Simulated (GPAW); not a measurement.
Wanted: an ASE script for a GPAW 26.7.0 run.

| Item | Value |
| --- | --- |
| Task | band structure |
| Functional | RPBE |
| Potentials or basis | the program's PAW data sets (release 1.2.1) made for this functional |
| Cutoff | 800 eV |
| Basis | pw |
| k mesh | 6 × 6 × 5 |
| Occupations | fermi-dirac, width 0.05 eV |
| Spin | no spin polarisation |
| Maxiter | 150 |
| Band path | GXMGZRAZ,XR,MA |
| Band points | 80 |

CuO:

```
CELL_PARAMETERS angstrom
3.42205 0.00000 0.00000
0.00000 3.42205 0.00000
0.00000 0.00000 4.26046
ATOMIC_POSITIONS crystal
Cu 0.00000 0.50000 0.00000
Cu 0.50000 0.00000 0.50000
O 0.00000 0.00000 0.25000
O 0.00000 0.00000 0.75000
```

Measurements of this composition are mostly on another form, of space group No. 15.

The input as run:

run.py

```python
from ase import Atoms
from ase.dft.bandgap import bandgap
from ase.io import write
from ase.units import GPa
from gpaw import GPAW, PW

atoms = Atoms(['Cu', 'Cu', 'O', 'O'],
              cell=[[3.42205097, 0.0, 0.0],
                    [0.0, 3.42205097, 0.0],
                    [0.0, 0.0, 4.26046148]],
              scaled_positions=[[0.0, 0.5, 0.0],
                                [0.5, 0.0, 0.5],
                                [0.0, 0.0, 0.25],
                                [0.0, 0.0, 0.75]],
              pbc=True)

calc = GPAW(mode=PW(800),
            xc='RPBE',
            kpts={'size': (6, 6, 5), 'gamma': True},
            occupations={'name': 'fermi-dirac', 'width': 0.05},
            nbands=33,
            convergence={'density': 1e-05, 'energy': 1e-05},
            maxiter=150,
            txt='gpaw.txt')
atoms.calc = calc
energy = atoms.get_potential_energy()
forces = atoms.get_forces()
stress = atoms.get_stress()
calc.write('gs.gpw')
write('result.traj', atoms)
print(f'Energy: {energy:.6f} eV')
print('Forces (eV/A):')
print(forces.round(4))
print('Stress (GPa):', (stress / GPa).round(3))
print('Fermi level:', round(calc.get_fermi_level(), 4), 'eV')
print(f'Gap: {bandgap(calc)[0]:.4f} eV, direct: {bandgap(calc, direct=True)[0]:.4f} eV')

path = atoms.cell.bandpath('GXMGZRAZ,XR,MA', npoints=80, eps=1e-4)
bs_calc = calc.fixed_density(kpts=path, symmetry='off', nbands=47,
                             convergence={'bands': 'CBM+6.0', 'eigenstates': 1e-6}, txt='bands.txt')
bs = bs_calc.band_structure()
bs.write('bs.json')
print(f'Gap on the path: {bandgap(bs_calc)[0]:.4f} eV')
```

Potentials or basis: the program's PAW data sets (release 1.2.1) made for this functional, pw.

Run with:

```sh
$ OMP_NUM_THREADS=1 python run.py
```

Results of the run:

| Quantity | Value |
| --- | --- |
| Pressure | 3.0 GPa |
| Band gap along the path | none (metal or under the smearing width) |

Caveat: with this Cu data set, volumes or pressures lay over 1.5 % or 2 GPa off other programs in two to four cells of ten; the run has no spin polarisation; semilocal functionals often make such compounds metallic where correlation or magnetic order opens a gap, which also shifts bond lengths.

Wall time 3.5 min on 1 thread of Intel(R) Xeon(R) Platinum 8259CL CPU @ 2.50GHz (Skylake/Cascade Lake) (shared host), peak memory 0.49 GiB.
